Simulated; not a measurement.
KGdSe2 (NaFeO2-type structure)

The computed numbers are results of PBE+U (U_eff = 6 eV on Gd 4f), scalar-relativistic (collinear spin) in a plane-wave PAW code at 420 eV, 6×6×6 k-mesh, Gaussian smearing of 0.05 eV; PAW files: the program's generated set soft_2.

```yaml
crystal:
  lattice:
    - [2.13137, 1.23055, 7.68483]
    - [-2.13137, 1.23055, 7.68483]
    - [0.00000, -2.46110, 7.68483]
  atoms:
    - { symbol: K, position: [0.50000, 0.50000, 0.50000] }
    - { symbol: Gd, position: [0.00000, 0.00000, 0.00000] }
    - { symbol: Se, position: [0.26430, 0.26430, 0.26430] }
    - { symbol: Se, position: [0.73570, 0.73570, 0.73570] }
```

The structure was built from a prototype; whether the compound forms in it isn't claimed.

Magnetic state: ferromagnetic, site spin moments Gd 7.01 μB.

The run above is the reference. The same cell was run again with other input settings; several of them aren't fit for production, so the rows show the settings' effect and aren't properties of the material.

| keys changed | outcome | ΔE (meV/atom) | P (GPa) | gap on the mesh (eV) | cell moment (μB) | largest force component (eV/Å) | SCF iterations | rough core-seconds | new warnings |
| --- | --- | --- | --- | --- | --- | --- | --- | --- | --- |
| none (reference) | converged | 0.0 | 0.0 | 1.67 | 7.00 | 0.000 | – | – | – |
| scf.algorithm: "direct_min"; scf.convergence.dr2_threshold: 0.0001 | converged | 0.0 | 0.0 | 1.67 | 7.00 | 0.004 | 9 | 70 | force scf threshold loose; stress scf threshold loose |
| basis.ecutwfc: 420 → "58.8 Ry" | converged | -0.6 | 0.0 | 1.67 | 7.00 | 0.000 | 11 | 70 | – |
| scf.mixing.preconditioner: "kerker_dos"; scf.mixing.algorithm: "msr1"; scf.mixing.beta: 0.5; scf.mixing.ndim: 2 | converged | 0.0 | 0.0 | 1.67 | 7.00 | 0.000 | 14 | 40 | – |
| scf.n_extra_bands: 4; scf.mixing.algorithm: "broyden"; scf.mixing.beta: 0.1 | converged | 0.0 | 0.0 | 1.67 | 7.00 | 0.000 | 23 | 40 | moment headroom below auto |

These changes also left energy (to 0.1 meV/atom), pressure, gap, moment and forces as in the reference: scf.occupations.width: 0.05 → null; scf.occupations.method: "gaussian" → "tetrahedron_uncorrected" | scf.convergence.dr2_threshold: 0.0001; scf.occupations.width: 0.05 → null; scf.occupations.method: "gaussian" → "tetrahedron_uncorrected".

ΔE is the energy with the smearing extrapolated to zero. It is left out where the change alters the Hamiltonian or the spin treatment. The varied runs start from atomic densities (corrected by the program's trained start where that serves), with the default search for lower states unless a row changes it, while the reference went on from a saved state, so a magnet may end in another state whatever the setting.

Q: What happens with these changes: hamiltonian.dispersion: "d3bj"?

A: outcome converged, P (GPa) -1.7, gap on the mesh (eV) 1.67, cell moment (μB) 7.00, largest force component (eV/Å) 0.022, SCF iterations 11, rough core-seconds 25.

The pair part of a dispersion correction pulls inward (a three-body part mostly pushes out), and in metals and ionic crystals with large ions it often overbinds.

2 further runs (cut off, refused for memory, with changed atoms or starts, or in doubt) are left out.

Of the reference: Scalar-relativistic only: spin–orbit splittings of the heavy atoms' levels are missing. The run wasn't fully tested for a lower electronic state. Site moments are of spin, integrated over atomic spheres.

Hardware used for the timed runs behind this: 2 threads of Arm Neoverse V2. The hosts were shared with other jobs. The program was a development build.
